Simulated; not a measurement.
Method: DFT PBE, scalar-relativistic, plane waves, PAW. All cells share a 420 eV cutoff and Γ-centred k meshes spaced at most about 0.3 Å⁻¹ (about 0.25 or finer for metals, 2π included). No spin polarisation in the final relaxations.

Temperature and zero-point effects are left out. All come from trial cells, and lower structures may exist.

Question: Which of these relaxed structures of ZrH is the lowest in energy?
1. Space group C2/m (No. 12), monoclinic, a = 6.139 Å, b = 3.041 Å, c = 6.026 Å, β = 119.6°. Zr on its first site has 4 H at 2.21 Å and 4 Zr at 3.01–3.04 Å; Zr on its second site is surrounded by 6 H at 2.16–2.19 Å and 4 Zr at 3.01–3.04 Å; around H lie 5 Zr at 2.16–2.21 Å.
2. Space group Pm-3m (No. 221), cubic, a = 2.919 Å. Around Zr lie 8 H at 2.53 Å and 6 Zr at 2.92 Å; H has 8 Zr at 2.53 Å and 6 H at 2.92 Å.
3. Space group Fm-3m (No. 225), cubic, a = 4.596 Å. Zr is surrounded by 6 H at 2.30 Å; H is surrounded by 6 Zr at 2.30 Å.
4. Space group P6/mmm (No. 191), hexagonal, a = 3.157 Å, c = 3.809 Å. Around Zr lie 2 H at 1.90 Å and 6 Zr at 3.16 Å; H has 2 Zr at 1.90 Å.

Answer: 1. It has space group C2/m (No. 12); the next, 3, with the rock salt type, space group Fm-3m (No. 225), lies 41 meV/atom higher. Counting H atoms around Zr (those within 1.25 times the shortest such distance or 1.15 times the sum of covalent radii; a slash parts the counts of unlike sites), the lowest has Zr 4/6 and the next has Zr 6.

With hydrogen, zero-point motion can shift such differences by 10 meV/atom or more. Cells relaxed within their symmetry can be saddle points. The C2/m cell of ZrH came from shaking the Fm-3m one. The part of the Crystallography Open Database at hand lists ZrH in space group No. 131, which no cell shown has. Some structure types and database cells were kept out of the candidates from the start, so a known form may be missing.

Run times: 4 of the runs behind this (PBE cell relaxation; inputs of 2 to 4 atoms) took 14 s to 2.4 min of wall time each, on one thread of Arm Neoverse V2. Launch command: `dft run input.yaml --threads 1 --pin off --max-ram 2560MiB --backend cpu --events-out ev --progress --plain --runs-dir out`. The hosts were shared, and the program was a development build.
